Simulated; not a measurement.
## Trial structures of Hf4Ge2W: starts and ends

Level of theory: DFT PBE, scalar-relativistic, plane waves, PAW. All cells share a 420 eV cutoff and Γ-centred k meshes spaced about 0.3 Å⁻¹ or finer (0.25 for metals, 2π included). No spin polarisation in the final relaxations.

Each guess was relaxed in cell and atoms at zero pressure, within the symmetry of its start. All energies are static (0 K, no zero-point motion). Coordination counts Hf or W atoms around Ge (for each partner element, those within 1.25 times its shortest distance or 1.15 times the sum of covalent radii, where it is the nearest in units of that sum or under 1.3; a plus sign parts groups by distance over the sum of covalent radii; a slash parts the counts of unlike sites).

| guess | made from | start group | V start (Å³/atom) | end group | V end (Å³/atom) | coordination at the end | gap on mesh (eV) | E over the lowest end (meV/atom) |
| --- | --- | --- | --- | --- | --- | --- | --- | --- |
| 1 | a cell proposed by chemical analogy | I4/mmm | 18.3 | I4/mmm | 19.0 | Ge 10 | 0 | 0 |
| 2 | random cell | P4/mmm | 21.1 | P4/mmm | 20.1 | Ge 8/8+4 | 0 | 105 |
| 3 | a cell proposed by chemical analogy | I4/mcm | 18.3 | ? | ? | ? | ? | ? |
| 4 | random cell | P4mm | 22.7 | P4/mmm | 19.8 | Ge 8+2 | 0 | 143 |
| 5 | a cell proposed by chemical analogy | P4/nmm | 18.3 | P4/nmm | 19.0 | Ge 10/8+2 | 0 | 11 |

Guess 3 as it starts:

```yaml
crystal:
  lattice:
    - [-5.07500, 5.07500, 2.48500]
    - [5.07500, -5.07500, 2.48500]
    - [5.07500, 5.07500, -2.48500]
  atoms:
    - { symbol: Hf, position: [0.58000, 0.28000, 0.86000] }
    - { symbol: Hf, position: [0.78000, 0.08000, 0.86000] }
    - { symbol: Hf, position: [0.08000, 0.22000, 0.30000] }
    - { symbol: Hf, position: [0.28000, 0.42000, 0.70000] }
    - { symbol: Hf, position: [0.42000, 0.72000, 0.14000] }
    - { symbol: Hf, position: [0.22000, 0.92000, 0.14000] }
    - { symbol: Hf, position: [0.92000, 0.78000, 0.70000] }
    - { symbol: Hf, position: [0.72000, 0.58000, 0.30000] }
    - { symbol: Ge, position: [0.83500, 0.33500, 0.17000] }
    - { symbol: Ge, position: [0.33500, 0.16500, 0.50000] }
    - { symbol: Ge, position: [0.16500, 0.66500, 0.83000] }
    - { symbol: Ge, position: [0.66500, 0.83500, 0.50000] }
    - { symbol: W, position: [0.25000, 0.75000, 0.50000] }
    - { symbol: W, position: [0.75000, 0.25000, 0.50000] }
```

Question: Predict the end of this guess and its energy over the lowest end.

Answer: It ends in space group I4/mcm (No. 140), with a = 10.304 Å, c = 5.198 Å, 19.7 Å³/atom and no gap; its coordination is Ge 10. It lies 120 meV/atom over the lowest end, above guess 2 and below guess 4. Counting Hf or W atoms around Ge, this end and the lowest (guess 1) both have Ge 10.

```
Hf Ge W
1.0
    -5.15193    5.15193    2.59912
     5.15193   -5.15193    2.59912
     5.15193    5.15193   -2.59912
Hf Ge W
8 4 2
Direct
  0.57620 0.28621 0.86241
  0.78621 0.07620 0.86241
  0.07620 0.21379 0.28998
  0.28621 0.42380 0.71002
  0.42380 0.71379 0.13759
  0.21379 0.92380 0.13759
  0.92380 0.78621 0.71002
  0.71379 0.57620 0.28998
  0.84117 0.34117 0.18234
  0.34117 0.15883 0.50000
  0.15883 0.65883 0.81766
  0.65883 0.84117 0.50000
  0.25000 0.75000 0.50000
  0.75000 0.25000 0.50000
```

The zero of energy is the elements' standard structures at the same level; no fitted shifts are applied.

Question: Is the lowest end bound against the elements?

Answer: Yes: its formation energy is −0.33 eV/atom. It lies below the elements, which doesn't yet make it stable against other compounds or structures.

The k mesh leaves some 4 meV/atom of noise in the energy of each metallic cell. These runs have no spin–orbit coupling, which can matter for Hf and W. Cells relaxed within their symmetry can be saddle points. A lower structure may well exist outside this small set. Some types were kept out of the candidates beforehand, so the set may lack a known form.

Run times: 10 of the runs behind this (PBE cell relaxation; inputs of 7 to 14 atoms) needed 98 s to 20 min of wall time each (median 3.9 min), on one thread of Intel Xeon at 2.7 GHz. Launch command: `dft run input.yaml --threads 1 --pin off --max-ram 2560MiB --backend cpu --events-out ev --progress --plain --runs-dir out`. The hosts were shared, so the times are rough. The program was a development build.
